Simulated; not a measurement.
An input:

```yaml
crystal:
  lattice:
    - [14.0, 0.0, 0.0]
    - [0.0, 14.4, 0.0]
    - [0.0, 0.0, 14.8]
  atoms:
    - { symbol: Pt, position: [0.5, 0.5, 0.5], spin: 2.0 }
  symmetry: { detect: false, time_reversal: true }
hamiltonian:
  xc: pbe
  pseudopotentials:
    kind: paw
    paw:
      Pt: "pseudopotentials/Pt.paw"
basis:
  ecutwfc: 420
  fft_grid_basis: typed
kpoints:
  mp_grid: { grid: [1, 1, 1], shift: [0, 0, 0] }
magnetization:
  spin_polarized: true
scf:
  occupations: { method: fermi_dirac, width: 0.01 }
output:
  write_density: true
  write_potential: true
  elf: true
  volumetric_format: npy
```

and its output:

```
Engine: dft, x86_64-unknown-linux-gnu
Pseudopotentials: kind: paw
Pseudopotential: Pt, paw, valence charge 18, recommended cutoff 420 eV (normal) 
Functional definition: PBE
  parameter kappa = 0.804
  parameter beta = 0.06672455060314922
  exchange = pbe_x(kappa = kappa, mu = beta*pi^2/3)
  correlation = pbe_c(beta = beta)
Crystal: 1 atoms, lattice volume = 2983.680 Å³
Basis set: ecut = 420 eV, 58327 PW (Γ)
Bands: 14, of which v1, the nominal top of the filled ones, is band 9 counted from 1 (8 counted from 0)
Symmetry: 1 space group operations
k-points: 1
Non-local potential: Pt, projectors of the file, l = 0: 3, l = 1: 2, l = 2: 2, l = 3: 1
PAW form: soft (Blöchl's): semilocal exchange-correlation on the pseudo side does not see the compensation charge
PAW one-centre angular grid: Pt, 590 points (default); XC on 64 Gauss nodes
Initial density: superposition of atomic densities (neutral atoms: chi_scale 0, normalization atom)
Starting moments: Σ|m| = 2 μB on 1 of 1 site
Initial wavefunctions: pseudopotential atomic-orbital guess
Functional: x = pbe(κ = 0.804, μ = 0.2195149727645171), c = pbe(β = 0.06672455060314922)
iter 1 solved again at ethr=3.06e-6 eV; its pass at ethr=3.10e-3 eV (dr2=5.51e-4 eV) is discarded
SCF iter   1: F=—  HF=-12517.409956 eV  |F-HF|=—  |Δ(HF+E_count)|=         —  Δρ=2.65e-4 (↑2.35e-4 ↓2.65e-4)  dr2=5.66e-4  dr2_m=1.63e-3  M=2.000 μB ∫|m|=2.001 μB  β_m=0.65  ethr=3.06e-6  ⟨swp⟩=3.0  Hψ=254  notcnv=0
Mixer restart at iter 1: flushing history
spin=Collinear: Resta preconditioning applied to the charge; magnetization (m = ρ↑ − ρ↓) channel mixes plain (no charge-response kernel on spin).
SCF iter   2: F=—  HF=-12517.409602 eV  |F-HF|=—  |Δ(HF+E_count)|=   3.54e-4  Δρ=1.52e-4 (↑1.52e-4 ↓7.60e-5)  dr2=1.80e-4  dr2_m=3.47e-4  M=2.000 μB ∫|m|=2.001 μB  β_m=0.63  ethr=3.06e-6  ⟨swp⟩=3.0  Hψ=55  notcnv=0
SCF iter   3: F=—  HF=-12517.541475 eV  |F-HF|=—  |Δ(HF+E_count)|=         —  Δρ=4.33e-3 (↑1.44e-5 ↓4.33e-3)  dr2=1.10e-1  dr2_m=1.28e-1  M=2.000 μB ∫|m|=2.003 μB  β_m=1.00  ethr=1.00e-6  ⟨swp⟩=2.5  Hψ=57  notcnv=0  κ⁻¹=1.0e0(r=1)
SCF iter   4: F=—  HF=-12517.486740 eV  |F-HF|=—  |Δ(HF+E_count)|=   5.47e-2  Δρ=2.46e-4 (↑2.46e-4 ↓1.01e-4)  dr2=2.08e-4  dr2_m=7.31e-4  M=2.000 μB ∫|m|=2.005 μB  β_m=0.63  ethr=2.78e-4  ⟨swp⟩=2.5  Hψ=53  notcnv=0
SCF iter   5: F=—  HF=-12517.487265 eV  |F-HF|=—  |Δ(HF+E_count)|=   5.25e-4  Δρ=9.98e-5 (↑9.98e-5 ↓4.66e-5)  dr2=2.54e-5  dr2_m=1.36e-4  M=2.000 μB ∫|m|=2.005 μB  β_m=0.81  ethr=1.16e-6  ⟨swp⟩=2.5  Hψ=71  notcnv=0  defer=1
SCF iter   6: F=—  HF=-12517.487390 eV  |F-HF|=—  |Δ(HF+E_count)|=   1.25e-4  Δρ=2.81e-5 (↑2.81e-5 ↓1.46e-5)  dr2=2.19e-5  dr2_m=7.24e-6  M=2.000 μB ∫|m|=2.005 μB  β_m=0.66  ethr=1.41e-7  ⟨swp⟩=2.0  Hψ=47  notcnv=0  defer=1
SCF iter   7: F=—  HF=-12517.487393 eV  |F-HF|=—  |Δ(HF+E_count)|=   3.08e-6  Δρ=3.04e-6 (↑3.04e-6 ↓2.11e-6)  dr2=2.17e-7  dr2_m=1.29e-7  M=2.000 μB ∫|m|=2.005 μB  β_m=0.72  ethr=1.22e-7  ⟨swp⟩=2.5  Hψ=43  notcnv=0  defer=1
SCF iter   8: F=—  HF=-12517.487393 eV  |F-HF|=—  |Δ(HF+E_count)|=   1.09e-7  Δρ=4.03e-7 (↑3.23e-7 ↓4.03e-7)  dr2=4.14e-9  dr2_m=2.03e-9  M=2.000 μB ∫|m|=2.005 μB  β_m=0.67  ethr=1.20e-9  ⟨swp⟩=2.5  Hψ=46  notcnv=0  defer=1
SCF iter   9: F=-12517.487393 eV  HF=-12517.487393 eV  |F-HF|=1.54e-9  |Δ(HF+E_count)|=   5.89e-9  Δρ=9.82e-7 (↑8.06e-8 ↓9.82e-7)  dr2=1.08e-8  dr2_m=6.50e-9  M=2.000 μB ∫|m|=2.005 μB  ethr=2.30e-11  ⟨swp⟩=4.5  Hψ=105  notcnv=0
SCF 1 converged in 9 iterations: F = -12517.487393 eV  dr2 = 1.08e-8
iteration 9: the least curvature of the free energy that was read at this close is 0.002 (0.110 in the run's own bands): near zero (its residual is 0.003), and the free energy falls along no way that was tried (none was if the reading's last walks met no value under 0.05)
smearing (spin ↓): bands 7 to 8 share 1.000 electrons (bands counted from 0; each is filled to between 0.4999 and 0.5001 of a full level; at each k-point the levels lie within 4.5e-6 eV, against a smearing width of 0.0100 eV). The entropy term TS of this state is 0.0139 eV
WARN: The output density's exchange-correlation potential varies sharply where the density is thin. Do not read a vacuum level from v_tot or v_xc, or from such a field of the output density. On a cell that repeats whose density bears no net charge and no dipole along the vacuum's axis use v_es (v_loc + v_h of the components); under efield.dipole_correction with no amplitude use v_es + v_field, which holds any external_charges[].barrier, or the levels of the report's work_function block, which leave it out; under a non-zero efield.amplitude the vacuum is tilted and has no level; on a cell that repeats and bears such a dipole with no correction it is tilted too, and efield.dipole_correction with no amplitude gives each side of its ramp a level where efield: is served; in a cell that repeats whose density bears a net charge (total_charge, or a fill off its count) it is curved and has none; of a slab under crystal.periodic whose density bears no net charge use v_es, which has a level on each side, short of where the two are joined; of another it falls or rises all the way out and has none; of a slab beside external_charges read slab_vacuum_level instead, which it has where they leave it neutral. The grid or the basis barely resolves most such structure, and the values can differ between equally converged runs; as a rule a tighter scf.convergence.dr2_threshold does not remove it. Where the density itself ripples (under the LDA too) a higher basis.ecutwfc lessens it. The files hold the spikes' plane waves up to the density's cutoff. Files: v_tot_of_output_density and the like, and their columns of v_z.tsv (output.write_potential); v_xc_of_output_density and the like, and their columns of v_comp_z.tsv (output.write_potential_components). Measured: with its Gaussian average of σ = 0.25 Å subtracted twice, the exchange-correlation potential is over 0.1 eV at 6415 of the grid points where the equally averaged density (valence and model cores) is under 1e-3 e/Å³, and 2.76 eV at the most among them, at an averaged density of 3.8e-4 e/Å³. The input density's (outcome.potential() and, of a run that writes arrays, v_tot and v_xc) is over 0.1 eV, so measured, at 6512 points of its own thin density, 2.76 eV at the most. See output.write_potential in the manual, Limitations
SCF converged after 9 iterations
Magnetization: 2.0000 μB (10.0000 up, 8.0000 down)
Absolute magnetization: 2.0027 μB (∫|ρ↑−ρ↓|, with the PAW one-centre terms)
Spin contamination: 0.0006 ħ² per cell (⟨S²⟩ above its minimum at these occupations)
Per-site moments (μB) at R_I (Å): [(1.9999905596261425, 5.775)]
Free energy (F): -12517.487393 eV
Harris-Foulkes:  -12517.487393 eV  (|F-HF|=1.54e-9)
Internal energy: -12517.473530 eV  (E = F + TS)
E sigma→0 (E₀):  -12517.480462 eV
Entropy (-TS):   -0.013863 eV (-13.863 meV/atom)
Fermi energy:    -5.278873 eV
--- Per-component energies (eV) ---
  E_band       = -597.072021
  E_kinetic    = 637.893594
  E_local      = -5523.574220  (includes V_loc(G=0)·N_el)
  E_nonlocal   = 205.151221
  E_hartree    = 2335.200265
  E_xc         = -256.626063
  E_vxc        = -295.385641  (∫ρ·V_xc dr)
  E_paw        = -9456.130010  (= ΣΔE_a)
  E_vpaw       = -291.558142  (= ΣTr[D̂ρ^β])
  E_aug_tail   = 0.000201  (compensation charges beyond the density's cutoff)
  E_ewald      = -459.388518
  E_smearing   = -0.013863  (= −TS)
  E_closure    = 0.000000  (closes the sum)
  Σ components = -12517.487393   (vs F -12517.487393, Δ=0.00e0)
--- Band table (eV) ---
  k-point 0 ↑: bands = ["-101.6700", "-56.0262", "-56.0262", "-56.0261", "-6.6025", "-6.6024", "-6.2127", "-6.2126", "-6.2126", "-5.9315", "-0.9399", "-0.9388", "-0.9375", "-0.0388"]
  k-point 0 ↓: bands = ["-101.2160", "-55.4366", "-55.4366", "-55.4365", "-5.5816", "-5.5816", "-5.5816", "-5.2789", "-5.2789", "-4.9129", "-0.2876", "-0.2848", "-0.2813", "0.0884"]
```

Launched by

```sh
dft run input.yaml --threads 4 --pin off --max-ram 10240MiB --backend cpu --events-out ev --progress --plain --runs-dir out
```

On 4 threads of Intel(R) Xeon(R) 6975P-C (Granite Rapids) (shared host) this took about 37 s of wall time and 130 s of CPU time, with 1.6 GiB at the peak.
